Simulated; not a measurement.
**Structures of Sn3O: which is lowest?**

Plane-wave DFT with scalar-relativistic PAW potentials, cutoff 420 eV, Γ-centred meshes chosen by cell and gap, Gaussian smearing with energies taken to zero width. Every cell was relaxed (cell and atoms) in a run of its own, within the symmetry of its start. Functional: PBE.

Relaxed structures (starts from databases or built by putting these elements on another compound's sites):
A. Fm-3m, 4 atoms in the computed cell, a = 6.997 Å; sites (symmetry × multiplicity) Sn -43m × 8 + m-3m × 4, O m-3m × 4; start: built
B. R-3c, 8 atoms in the computed cell, a = 5.762 Å, c = 19.074 Å; sites (symmetry × multiplicity) Sn .2 × 18, O -3. × 6; start: built

Rank them by energy. Could pressure change the order?

```tsv
structure	group	E − E(lowest) (meV/atom)	V (Å³/atom)	gap on mesh (eV)
B	R-3c	0.0	22.85	0.00
A	Fm-3m	335	21.41	0.00
```

B is lowest, 335 meV/atom under A. A is denser by 1.45 Å³/atom, so pressure favours it: ΔE/ΔV, with ΔE in eV and 1 eV/Å³ = 160.2 GPa, gives about 37 GPa for equal enthalpy if both cells were rigid; at such pressures compression changes ΔV much, so this is a scale only. Other structures may lie lower than all of these, and vibrations aren't counted.

Time and hardware: of two timed runs behind this (PBE cell relaxation; inputs of 4 to 8 atoms), the shorter took 28 s of wall time and the longer 84 s, on 1 to 2 threads of Intel Xeon 6975P-C (Granite Rapids), where recorded. Some hosts were shared, so the times are rough. The program was a development build.
